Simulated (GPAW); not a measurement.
The system is TiTe.

```
Ti Te
1.0
     0.00000    3.05007    3.05007
     3.05007    0.00000    3.05007
     3.05007    3.05007    0.00000
Ti Te
1 1
Direct
  0.50000 0.50000 0.50000
  0.00000 0.00000 0.00000
```

The cell comes from a database or a generator and needn't be the stable form of this composition.

```yaml
Program: GPAW 26.7.0
Task: relaxation of cell and atoms
Functional: BLYP
Potentials_or_basis: PAW data sets generated in the run's folder for this functional
Cutoff: 600 eV
Basis: pw
k_mesh: 8 × 8 × 8
Occupations: fermi-dirac, width 0.05 eV
Spin: no spin polarisation
```

At the start: pressure -7.6 GPa; volume 28.37 Å³/atom.

Problem. How do energy, volume and symmetry change on relaxing?

Solution. Over 5 steps the energy falls by 115.9 meV/atom and the volume is 23.99 Å³/atom (-15.5 %); space group Fm-3m (No. 225, to 0.05 Å).

The path:
```
step  energy change (eV)  largest force (eV/Å)  pressure (GPa)  volume (Å³)
   1              0.0000                0.0000           -7.57        56.75
   2             -0.0701                0.0000           -6.71        55.14
   3             -0.2134                0.0000            2.78        46.14
   4             -0.2318                0.0000           -0.48        48.31
   5             -0.2317                0.0000           -0.02        47.97
```

Final structure:
```cif
data_structure
_symmetry_space_group_name_H-M 'P 1'
_symmetry_Int_Tables_number 1
_cell_length_a 4.0785
_cell_length_b 4.0785
_cell_length_c 4.0785
_cell_angle_alpha 60.000
_cell_angle_beta 60.000
_cell_angle_gamma 60.000
_cell_volume 47.97
loop_
_atom_site_label
_atom_site_type_symbol
_atom_site_fract_x
_atom_site_fract_y
_atom_site_fract_z
_atom_site_occupancy
Ti1 Ti 0.50000 0.50000 0.50000 1
Te1 Te 0.00000 0.00000 0.00000 1
```

Caveat: the real-space grid changes only in steps as the cell moves; the volume moved by over 15 % at a fixed basis, so the end points are rough.

Timing: the BLYP cell relaxation behind this (2 atoms in its input) took 65 s of wall time on one thread of Intel Xeon Platinum 8488C (Sapphire Rapids). The host was shared with other jobs.
